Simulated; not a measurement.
Level of theory: DFT PBE, scalar-relativistic, plane waves, PAW. Settings: cutoff 420 eV, Γ-centred meshes spaced at most about 0.3 Å⁻¹, and about 0.25 Å⁻¹ or finer for metals (2π included), Gaussian smearing. No spin polarisation in the final relaxations.

Each of these unrelaxed guesses is relaxed in cell and atoms within its symmetry. A guess keeps its type if space group and coordination stay and the shape of the cell changes little (axis ratios within about 15 %, angles within 6°); the volume may change.

1. MgBe

```cif
data_structure
_symmetry_space_group_name_H-M 'P4mm'
_symmetry_Int_Tables_number 99
_cell_length_a 3.2939
_cell_length_b 3.2939
_cell_length_c 4.8801
_cell_angle_alpha 90.000
_cell_angle_beta 90.000
_cell_angle_gamma 90.000
_cell_volume 52.95
loop_
_atom_site_label
_atom_site_type_symbol
_atom_site_symmetry_multiplicity
_atom_site_Wyckoff_symbol
_atom_site_fract_x
_atom_site_fract_y
_atom_site_fract_z
_atom_site_occupancy
Mg1 Mg 2 c 0.50000 0.00000 0.48844 1
Be1 Be 1 b 0.50000 0.50000 0.86064 1
Be2 Be 1 b 0.50000 0.50000 0.31905 1
```

2. Hf5F

```cif
data_structure
_symmetry_space_group_name_H-M 'P-43m'
_symmetry_Int_Tables_number 215
_cell_length_a 5.0541
_cell_length_b 5.0541
_cell_length_c 5.0541
_cell_angle_alpha 90.000
_cell_angle_beta 90.000
_cell_angle_gamma 90.000
_cell_volume 129.10
loop_
_atom_site_label
_atom_site_type_symbol
_atom_site_symmetry_multiplicity
_atom_site_Wyckoff_symbol
_atom_site_fract_x
_atom_site_fract_y
_atom_site_fract_z
_atom_site_occupancy
Hf1 Hf 4 e 0.32548 0.32548 0.32548 1
Hf2 Hf 1 a 0.00000 0.00000 0.00000 1
F1 F 1 b 0.50000 0.50000 0.50000 1
```

3. ReSbP

```cif
data_structure
_symmetry_space_group_name_H-M 'R3m:H'
_symmetry_Int_Tables_number 160
_cell_length_a 4.8190
_cell_length_b 4.8190
_cell_length_c 9.7440
_cell_angle_alpha 90.000
_cell_angle_beta 90.000
_cell_angle_gamma 120.000
_cell_volume 195.97
loop_
_atom_site_label
_atom_site_type_symbol
_atom_site_symmetry_multiplicity
_atom_site_Wyckoff_symbol
_atom_site_fract_x
_atom_site_fract_y
_atom_site_fract_z
_atom_site_occupancy
Re1 Re 3 a 0.33333 0.66667 0.67446 1
Sb1 Sb 3 a 0.33333 0.66667 0.52416 1
P1 P 3 a 0.33333 0.66667 0.16538 1
```

4. Ca3Sn2N

```cif
data_structure
_symmetry_space_group_name_H-M 'P-6m2'
_symmetry_Int_Tables_number 187
_cell_length_a 4.2864
_cell_length_b 4.2864
_cell_length_c 8.5851
_cell_angle_alpha 90.000
_cell_angle_beta 90.000
_cell_angle_gamma 120.000
_cell_volume 136.61
loop_
_atom_site_label
_atom_site_type_symbol
_atom_site_symmetry_multiplicity
_atom_site_Wyckoff_symbol
_atom_site_fract_x
_atom_site_fract_y
_atom_site_fract_z
_atom_site_occupancy
Ca1 Ca 1 b 0.00000 0.00000 0.50000 1
Ca2 Ca 1 c 0.33333 0.66667 0.00000 1
Ca3 Ca 1 d 0.33333 0.66667 0.50000 1
Sn1 Sn 2 i 0.66667 0.33333 0.23765 1
N1 N 1 a 0.00000 0.00000 0.00000 1
```

Task: Which guesses survive the relaxation?

Result: Guess 2 keeps its type.

```csv
guess,kept,start group,end group,V start (Å³/atom),V end,"b/a and c/a, end over start",nearest neighbours start,nearest neighbours end
1,no,P4mm,P4mm,13.2,22.2,"1.00, 0.57","Be 4/5, Mg 2","Be 2, Mg 4"
2,yes,P-43m,P-43m,21.5,24.6,"1.00, 1.00","F 4, Hf 1/4","F 4, Hf 1/4"
3,no,R3m,R3m,21.8,20.5,"1.00, 1.66","P 6, Re 1, Sb 1","P 3, Re 3, Sb 7"
4,no,P-6m2,P-6m2,22.8,24.3,"1.00, 0.61","Ca 3, N 3, Sn 12","Ca 11, N 11, Sn 14"
```

Neighbours count within 15 % of an atom's shortest distance; end groups are read at 0.02 Å (0.05 Å in metals).

Spin–orbit coupling, which can matter for Hf, Re and Sb, is left out. A magnetic state wasn't ruled out in cells without spin, among them Hf5F P-43m, Ca3Sn2N P-6m2. Cells relaxed within their symmetry can be saddle points.

In counts of neighbours, a slash parts the counts of unlike sites.

Run times: 4 of the runs behind this (PBE cell relaxation; inputs of 3 to 6 atoms) needed 2.4 to 4.6 min of wall time each, on one thread of Arm Neoverse N1 or Arm Neoverse V1. Launch command: `dft run input.yaml --threads 1 --pin off --max-ram 2560MiB --backend cpu --events-out ev --progress --plain --runs-dir out`. The hosts were shared, and the program was a development build.
